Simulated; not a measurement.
Computed with DFT PBE, scalar-relativistic, plane waves, PAW. All cells share a 420 eV cutoff and Γ-centred k meshes spaced at most about 0.3 Å⁻¹ (about 0.25 or finer for metals, 2π included). Collinear spin in cells that started with moments and kept them past the coarse steps, no spin elsewhere.

Temperature and zero-point effects are left out.

Compare these two cells of Al5CrN6, each relaxed at this level.

A. (site moments Cr 2.3 μB)

```
Al Cr N
1.0
     2.89157    0.00000    0.00000
     0.00000    4.10123    0.00000
     0.00000    0.00000    8.67289
Al Cr N
5 1 6
Direct
  0.00000 0.00000 0.16522
  0.50000 0.50000 0.33288
  0.50000 0.50000 0.66712
  0.00000 0.00000 0.83478
  0.50000 0.50000 0.00000
  0.00000 0.00000 0.50000
  0.00000 0.50000 0.50000
  0.50000 0.00000 0.67179
  0.00000 0.50000 0.83398
  0.50000 0.00000 0.00000
  0.00000 0.50000 0.16602
  0.50000 0.00000 0.32821
```

B. (site moments Cr 2.4 μB)

```
Al Cr N
1.0
     2.89339    0.00000    0.00000
    -1.44670    2.50575    0.00000
     0.00000    0.00000   14.18818
Al Cr N
5 1 6
Direct
  0.33333 0.66667 0.83129
  0.66667 0.33333 0.66552
  0.00000 0.00000 0.50000
  0.33333 0.66667 0.33448
  0.66667 0.33333 0.16871
  0.00000 0.00000 0.00000
  0.00000 0.00000 0.74821
  0.33333 0.66667 0.58275
  0.66667 0.33333 0.41725
  0.00000 0.00000 0.25179
  0.33333 0.66667 0.08770
  0.66667 0.33333 0.91230
```

Problem. Which arrangement of the elements on these sites is preferred, and by what margin?

Solution. They are level within the accuracy (2 meV/atom apart, with A the lower in these runs). The two share one framework of sites and differ in which element sits where. A has Al and Cr ordered on rock salt sites, space group Pmmm (No. 47), 8.6 Å³/atom and a gap of 0.29 eV on its mesh; B has Al and Cr ordered on rock salt sites, space group P-3m1 (No. 164), 8.6 Å³/atom and no gap. Counting N atoms around Al and Cr (those within 1.25 times the shortest such distance or 1.15 times the sum of covalent radii), A and B both have Al 6, Cr 6. Both come from invented guesses.

For metals, differences of a few meV/atom aren't resolved. Kohn–Sham gaps at this level usually fall short of measured ones. The magnetic state reached may not be the lowest. Cells relaxed within their symmetry can be saddle points.

Timing: of two of the runs behind this (PBE cell relaxation; inputs of 12 atoms), the shorter took 7.5 min of wall time and the longer 11 min, on one thread of Intel Xeon at 2.5 GHz (Skylake/Cascade Lake). Launch command: `dft run input.yaml --threads 1 --pin off --max-ram 2560MiB --backend cpu --events-out ev --progress --plain --runs-dir out`. The hosts were shared with other jobs. The program was a development build.
